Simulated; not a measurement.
## Eigenvalues along a path: Ta2H

```
CELL_PARAMETERS angstrom
1.71172 -2.38763 0.00000
1.71172 2.38763 0.00000
0.00000 0.00000 4.79539
ATOMIC_POSITIONS crystal
Ta 0.00000 0.50000 0.26437
Ta 0.50000 0.00000 0.73563
H 0.00000 0.00000 0.00000
```

The cell comes from a relaxation on PAW files under the same functional, begun from a database entry that needn't be the ground state.

Level of theory: DFT with PBE, non-relativistic, in the program; a Γ-centred 13×13×8 k mesh, Fermi–Dirac smearing of 0.05 eV, no spin polarisation. LAPW: all electrons, basis error target 0.5 meV/atom.

This run: no relativity.

Path points, in fractions of the reciprocal vectors: Γ (0.000, 0.000, 0.000), Y (-0.500, 0.500, 0.000), C0 (-0.378, 0.622, 0.000), Σ0 (0.378, 0.378, 0.000), Z (0.000, 0.000, 0.500), A0 (0.378, 0.378, 0.500), E0 (-0.378, 0.622, 0.500), T (-0.500, 0.500, 0.500). The distance column jumps between branches of the path. Levels in eV from the Fermi level; bands 41 to 53, counted from the lowest band of the run. The gap is zero, the pressure 10.16 GPa.

```
# k(1/Å) point b41 b42 b43 b44 b45 b46 b47 b48 b49 b50 b51 b52 b53
0.000 Γ -7.92 -3.87 -2.75 -0.25 -0.09 -0.06 0.69 2.64 3.18 3.22 3.63 6.22 9.61
0.329 - -7.51 -3.41 -2.42 -0.86 -0.32 0.12 0.56 2.03 2.49 2.72 5.25 6.09 10.16
0.658 - -6.77 -2.94 -2.93 -1.32 -0.60 0.29 1.35 2.34 2.52 2.95 5.77 7.24 10.04
0.987 - -6.69 -3.59 -3.56 -2.17 -0.24 2.86 2.90 3.05 3.80 4.71 5.51 8.24 8.52
1.316 Y -6.83 -3.94 -3.86 -2.47 0.47 3.10 3.38 5.32 5.37 5.38 6.26 6.70 8.31
1.427 - -6.81 -3.88 -3.79 -2.46 0.41 3.12 3.36 5.00 5.12 5.29 6.11 6.80 8.67
1.539 - -6.76 -3.70 -3.58 -2.43 0.22 3.18 3.28 4.33 4.58 5.08 5.74 7.06 9.45
1.650 - -6.67 -3.45 -3.26 -2.37 -0.04 3.02 3.25 3.62 4.13 4.75 5.26 7.43 10.08
1.762 C0 -6.56 -3.15 -2.84 -2.26 -0.34 2.54 2.81 3.47 3.93 4.32 4.77 7.86 10.01
3.381 Σ0 -6.56 -3.15 -2.84 -2.26 -0.34 2.54 2.81 3.47 3.93 4.32 4.77 7.86 10.01
3.728 - -6.30 -2.34 -1.62 -1.57 -1.17 0.96 1.06 2.81 3.80 3.84 3.99 8.80 8.93
4.075 - -6.65 -2.36 -1.86 -1.20 -0.34 0.10 0.15 1.43 3.74 3.80 4.08 8.09 9.05
4.423 - -7.49 -3.22 -2.70 -0.41 -0.11 -0.08 0.62 1.59 3.38 3.43 3.69 6.85 10.47
4.770 Γ -7.92 -3.87 -2.75 -0.25 -0.09 -0.06 0.69 2.64 3.18 3.22 3.63 6.22 9.61
4.934 - -7.81 -3.84 -2.68 -0.56 -0.08 0.07 0.69 2.65 3.01 3.22 3.55 5.79 9.55
5.098 - -7.52 -3.79 -2.50 -1.08 -0.30 0.52 0.63 2.68 2.68 3.14 3.35 4.76 9.69
5.261 - -7.18 -3.82 -2.27 -1.40 -0.66 0.49 1.23 2.49 2.74 2.91 3.10 3.61 10.10
5.425 Z -7.02 -3.87 -2.17 -1.41 -0.89 0.41 1.90 2.53 2.58 2.73 2.84 3.12 10.33
5.773 - -6.87 -3.24 -1.97 -1.54 -1.34 -0.69 2.39 2.84 2.87 2.91 3.48 4.10 10.01
6.120 - -6.62 -2.30 -1.99 -1.67 -1.25 -1.14 2.43 2.71 3.37 3.64 5.27 5.80 9.50
6.467 - -6.38 -2.38 -2.13 -1.67 -0.73 -0.68 2.24 2.80 3.63 3.67 7.29 7.91 9.87
6.815 A0 -6.22 -1.95 -1.87 -1.87 -1.64 -1.36 3.06 3.25 3.33 3.87 8.51 9.32 10.34
8.434 E0 -6.22 -1.95 -1.87 -1.87 -1.64 -1.36 3.06 3.25 3.33 3.87 8.51 9.32 10.34
8.545 - -6.20 -2.37 -2.25 -1.95 -1.24 -0.97 2.58 2.99 3.84 4.37 8.54 9.40 9.54
8.657 - -6.19 -2.71 -2.58 -2.02 -0.76 -0.48 1.99 2.52 4.55 4.93 8.30 8.38 9.84
8.768 - -6.19 -2.92 -2.80 -2.06 -0.25 0.00 1.39 2.02 5.33 5.45 7.39 7.91 10.09
8.880 T -6.19 -3.00 -2.87 -2.08 0.06 0.25 1.05 1.76 5.69 5.91 6.75 7.69 10.20
```

The run behind this (3 atoms in its input) needed 2.9 min of wall time on one thread of Intel Xeon 6975P-C (Granite Rapids), with a peak memory of 1.2 GiB. Launch command: `dft run input.yaml --threads 1 --pin off --max-ram 3072MiB --backend cpu --events-out ev --progress --plain --runs-dir out`. The host was shared with other jobs. The program was a development build.
